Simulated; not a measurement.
## SbAs under compression and expansion

Space group F-43m (No. 216). a = 6.550 Å, b = 6.550 Å, c = 6.550 Å, α = 90.00°, β = 90.00°, γ = 90.00°
| atom | site | symmetry | x | y | z |
| --- | --- | --- | --- | --- | --- |
| As | 4a | -43m | 0.0000 | 0.0000 | 0.0000 |
| Sb | 4d | -43m | 0.2500 | 0.2500 | 0.7500 |

The runs use the primitive cell with vectors (0.000, 3.275, 3.275), (3.275, 0.000, 3.275), (3.275, 3.275, 0.000) Å, to which the k mesh refers.

It takes space group F-43m (No. 216, cubic). Conventional cell: a = 6.550 Å, b = 6.550 Å, c = 6.550 Å, α = 90.00°, β = 90.00°, γ = 90.00°. As (site symmetry -43m) has 4 Sb at 2.84 Å as nearest neighbours. Sb (site symmetry -43m) has 4 As at 2.84 Å as nearest neighbours.

The structure comes from a relaxation in the same program, started in the zincblende type, and has space group F-43m. Whether it is a known phase or the ground state wasn't checked.

Spin–orbit coupling is left out, though it moves levels of the heavy atoms by tenths of an eV or more.

All numbers are computed: DFT, PBE, all-electron LAPW, scalar-relativistic; DFT, PBE, PAW with the program's default frozen-core files, scalar-relativistic.

For LAPW: a Γ-centred 9×9×9 k mesh, Fermi–Dirac smearing of 0.05 eV, basis error target 0.25 meV/atom, no spin polarisation. PAW takes a cutoff of 420 eV at this cell. The runs share mesh, smearing and spin set-up. Plane-wave (PAW) pressures include the program's estimate of the Pulay term.

The cell above is scaled evenly, with fractional coordinates and shape held.

```tsv
V/V(cell)	V (Å³/atom)	P, LAPW (GPa)	P, PAW (GPa)	free energy over the lowest listed, PAW (meV/atom)
0.9500	33.369	2.20	2.19	11.6
0.9750	34.247	1.05	1.04	2.8
1.0000	35.126	0.03	0.02	0.0
1.0250	36.004	?	?	?
1.0500	36.882	-1.69	-1.69	9.6
```

Problem. Fill in the row V/V(cell) = 1.0250.

Solution. P, LAPW (GPa) = -0.88, P, PAW (GPa) = -0.89, free energy over the lowest listed, PAW (meV/atom) = 2.4.

Problem. What do Birch–Murnaghan fits to the pressures give?

Solution. LAPW: V0 = 35.15 Å³/atom, B0 = 38 GPa, B0′ = 3.7; PAW: V0 = 35.14 Å³/atom, B0 = 38 GPa, B0′ = 3.7.

PAW's V0 lies -0.02 % from the all-electron value and its B0 0.1 %. Symmetry fixes shape and coordinates here, so this is the relaxed modulus.

Cost: 10 timed runs behind this (inputs of 2 atoms) took 6.1 to 48 s of wall time each (median 24 s), on one thread (processor not recorded). The program was a development build.
